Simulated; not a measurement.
LaSi2Ru2: pressure and energy above given cell against volume ratio

All results are calculated. Plane-wave density functional theory, PAW datasets, Gaussian smearing 0.05 eV: equation of state, the given cell scaled in volume with shape and atoms relaxed at each volume.

The cell before it is scaled or strained (space group I4/mmm, No. 139):
```
CELL_PARAMETERS angstrom
-2.11950 2.11950 4.99830
2.11950 -2.11950 4.99830
2.11950 2.11950 -4.99830
ATOMIC_POSITIONS crystal
La 0.00000 0.00000 0.00000
Ru 0.75000 0.25000 0.50000
Ru 0.25000 0.75000 0.50000
Si 0.36100 0.36100 0.00000
Si 0.63900 0.63900 0.00000
```

Settings of every row: paw set soft_2; functional PBE; spin treatment none; moment partition spheres; spin axis none; wave cutoff 420 eV; k mesh 10x10x10; symmetry use detected.

Atom hubbard u: 0 on all atoms.

```csv
row,volume ratio,V (Å³/atom),pressure (GPa),energy above given cell (meV per atom)
1,0.945,16.975,7.927,22.82
2,0.96,17.245,5.457,11.61
3,0.98,17.604,2.534,2.75
4,1,17.963,0.01,0
5,1.02,18.323,?,?
6,1.04,18.682,-4.051,9.61
7,1.07,19.221,-6.357,27.29
8,1.1,19.76,-8.22,51.97
```

Question: what pressure and energy above given cell should row 5 give?

Worked fit of pressure. Take u = (V_r/V)^(2/3) − 1 with V_r = 17.963 Å³ an atom, which is twice the finite (Eulerian) strain; such expansions in the strain, on which the Birch-Murnaghan equation of state is built, carry the rest volume and the bulk modulus. The shown rows have u = 0.03844, 0.02757, 0.01355, 0, -0.02582, -0.04412, -0.06159. Least squares give pressure = 0.0131 + 175.638 × u + 749.14 × u² + 1080.5 × u³ GPa; a parabola predicts inner rows, each left out in turn, worse (root mean square 0.041 against 0.017 GPa). The rows lie off it by -0.006, 0.009, 0.001, -0.003, -0.010, 0.014, -0.005 (root mean square 0.008 GPa). The pressure vanishes at u = -0.0001, or V = 17.97 Å³ an atom, and there the bulk modulus with shape and atoms relaxed is B = −V dP/dV = (2/3)(1 + u) dP/du = 117 GPa. The withheld row has u = -0.01314, so the fit gives 0.0131 + 175.638 × (-0.01314) + 749.14 × (-0.01314)² + 1080.5 × (-0.01314)³ = -2.168 GPa.

The calculation gave -2.179 GPa. The fit lies 0.011 GPa (0.068 % of the column's range) above it; its largest miss of a shown row is 0.014 GPa.

Worked fit of energy above given cell. Take u = (V_r/V)^(2/3) − 1 with V_r = 17.963 Å³ an atom, which is twice the finite (Eulerian) strain; such expansions in the strain, on which the Birch-Murnaghan equation of state is built, carry the rest volume and the bulk modulus. The shown rows have u = 0.03844, 0.02757, 0.01355, 0, -0.02582, -0.04412, -0.06159. Least squares give energy above given cell = 0.014 − 1.26 × u + 14782.1 × u² + 17966 × u³ meV per atom; a parabola predicts inner rows, each left out in turn, worse (root mean square 0.65 against 0.026 meV per atom). The rows lie off it by -0.01, 0.02, -0.01, -0.01, 0.02, -0.01, 0.00. Its lowest point lies at u = 0.0000, or V = 17.96 Å³ an atom, and the curvature there gives the bulk modulus with shape and atoms relaxed, B = (4/9)(1 + u)² E″(u)/V = 117 GPa. The withheld row has u = -0.01314, so the fit gives 0.014 − 1.26 × (-0.01314) + 14782.1 × (-0.01314)² + 17966 × (-0.01314)³ = 2.54 meV per atom.

The calculation gave 2.53 meV per atom. The fit lies 0.01 meV per atom (0.019 % of the column's range) above it, one unit of the last digit.

Wall time of the runs with 5 atoms in the input, where recorded: PBE fixed-volume relaxation (7 runs), 20 to 26 s each; PBE single point, 31 s. They ran on 4 threads of Arm Neoverse V1. Launch command: `dft run input.yaml --threads 4 --pin off --max-ram 8192MiB --backend cpu --events-out ev --progress --plain --runs-dir out`. The times give a sense of scale, and aren't a controlled comparison. The hosts were shared, so the times are rough. The program was a development build.
